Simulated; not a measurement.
**LaSb: the cell at several levels of theory**

An exercise on one series of results from a longer session: the logs are not shown, and one member is left open.

Code: an electronic-structure code. PAW datasets, plane waves, zero pressure. Simulation only: spin-unpolarised, and no claim that this is the phase found in nature.

### Starting point

The sheet's in-plane cell has a = 5.499 Å, b = 5.499 Å (γ = 120.0°), and its outermost atoms lie 0.40 Å apart along the normal. Near La stand 3 Sb at 3.20 Å; near Sb stand 3 La at 3.20 Å.

Structure file:

```
CELL_PARAMETERS angstrom
5.49938 0.00000 0.00000
-2.74969 4.76260 0.00000
0.00000 0.00000 16.00000
ATOMIC_POSITIONS crystal
La 0.33333 0.66667 0.50000
Sb 0.66667 0.33333 0.52500
```
Periodic in the plane only; c spans the vacuum.

Set-up of the first run:

File input.yaml:

```yaml
crystal:
  lattice:
    - [5.499377448, 0.0, 0.0]
    - [-2.749688724, 4.762600575, 0.0]
    - [0.0, 0.0, 16.0]
  atoms:
    - { symbol: La, position: [0.3333333333, 0.6666666667, 0.5] }
    - { symbol: Sb, position: [0.6666666667, 0.3333333333, 0.525] }
  periodic: [true, true, false]
kpoints:
  mp_grid: { grid: [6, 6, 1] }
hamiltonian:
  xc: pbe
scf:
  occupations: { method: fermi_dirac, width: 0.02 }
relax:
  f_tol: 0.005
  cell: {}
```

Among the steps run: Relaxing with PBE; Relaxation with r2SCAN; Relaxation with PBEsol; LDA: cell and atoms; HSE06: cell and atoms.

One table of the session follows, with a row left open; its other results are not shown here.

| level | a (Å) | area (Å²/atom) |
| --- | --- | --- |
| PBE | ? | ? |
| r2SCAN | 5.307 | 12.194 |
| PBEsol | 5.250 | 11.934 |
| LDA | 5.208 | 11.745 |
| HSE06 | 5.296 | 12.143 |

Q: Estimate the row for PBE from the others.

The run gave: a (Å): 5.311; area (Å²/atom): 12.216. In the column «a (Å)» it is the highest.

What this shows: From the start to the first minimum the area moved by -6.7 %. LDA gives the smallest cell and PBE the largest; they differ by 4.0 % in area, a mean of 2.0 % in length.

To keep in mind: Warnings in the runs' records: band table not solved further, structure snapped to symmetry, slab cell height set.

Wall-clock times with 2 atoms in the input: r2SCAN relaxation, 7.5 s; PBE relaxation, 9.3 s; LDA relaxation, 17 s; PBEsol relaxation, 21 s; HSE06 relaxation, 2.4 min. They ran on one NVIDIA H100 GPU, with 2 threads of AMD EPYC 7R13 (Zen 3). This isn't a like-for-like benchmark. The hosts were shared, so the times are rough. The program was a development build.
